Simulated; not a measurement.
Relaxed free-standing sheet of Y$_{2}$NF$_{2}$ (a trial structure of the M2XT2 hcp type):

```
Y N F
1.0
     3.38434    0.00000    0.00000
    -1.69217    2.93093    0.00000
     0.00000    0.00000   34.00000
Y N F
2 1 2
Direct
  0.33333 0.66667 0.54053
  0.66667 0.33333 0.45947
  0.00000 0.00000 0.50000
  0.00000 0.00000 0.57992
  0.00000 0.00000 0.42008
```

Method: DFT PBE+D3(BJ), scalar-relativistic, plane waves, PAW. Settings: cutoff 420 eV, Γ-centred mesh 12×12×1 on the computed 5-atom cell, Gaussian smearing of 0.10 eV; no spin polarisation. The sheet is isolated along c (Coulomb cut-off).

```yaml
Band_gap_on_the_sampled_k_points: none (metal)
Work_function: 4.28 eV
Bader_charges_e: Y1 1.79, Y2 1.79, N3 -1.95, F4 -0.81, F5 -0.81
```

Path Γ–M–K–Γ, 16 steps a segment, one row in 2; levels in eV from the Fermi level, bands counted among those of the PAW valence electrons:

```csv
k (1/Å),point,band 18,band 19,band 20,band 21,band 22,band 23
0.000,Γ,-3.50,-3.11,-3.11,0.95,1.97,2.38
0.134,,-3.46,-3.20,-3.11,1.09,1.72,2.04
0.268,,-3.42,-3.36,-3.11,1.02,1.43,2.29
0.402,,-3.65,-3.25,-3.11,0.46,1.68,2.50
0.536,,-3.87,-3.15,-3.09,0.04,1.80,2.71
0.670,,-4.04,-3.08,-3.08,-0.22,1.87,3.00
0.804,,-4.14,-3.06,-3.06,-0.37,1.96,3.23
0.938,,-4.20,-3.06,-3.05,-0.44,2.06,3.32
1.072,M,-4.21,-3.06,-3.04,-0.46,2.11,3.33
1.149,,-4.20,-3.06,-3.06,-0.42,2.07,3.35
1.227,,-4.17,-3.12,-3.05,-0.32,1.98,3.39
1.304,,-4.11,-3.20,-3.03,-0.16,1.84,3.46
1.381,,-4.05,-3.30,-3.01,0.04,1.69,3.54
1.459,,-3.97,-3.41,-2.99,0.28,1.52,3.61
1.536,,-3.89,-3.52,-2.97,0.53,1.36,3.69
1.613,,-3.80,-3.62,-2.96,0.78,1.18,3.75
1.691,K,-3.71,-3.71,-2.96,0.99,0.99,3.80
1.845,,-3.87,-3.54,-2.96,0.58,1.31,3.43
2.000,,-3.96,-3.40,-2.96,0.20,1.50,3.09
2.155,,-3.98,-3.31,-2.96,-0.03,1.62,2.87
2.310,,-3.90,-3.26,-3.00,0.00,1.69,2.81
2.464,,-3.72,-3.25,-3.08,0.31,1.66,2.74
2.619,,-3.47,-3.34,-3.12,0.87,1.47,2.42
2.774,,-3.45,-3.23,-3.11,1.13,1.61,2.07
2.928,Γ,-3.50,-3.11,-3.11,0.95,1.97,2.38
```

Spin polarisation was left out, and a magnetic state may lie lower.

The PBE+D3(BJ) single point behind this (5 atoms in its input) took 2.1 min (wall time) on one thread (processor not recorded). The program was a development build.
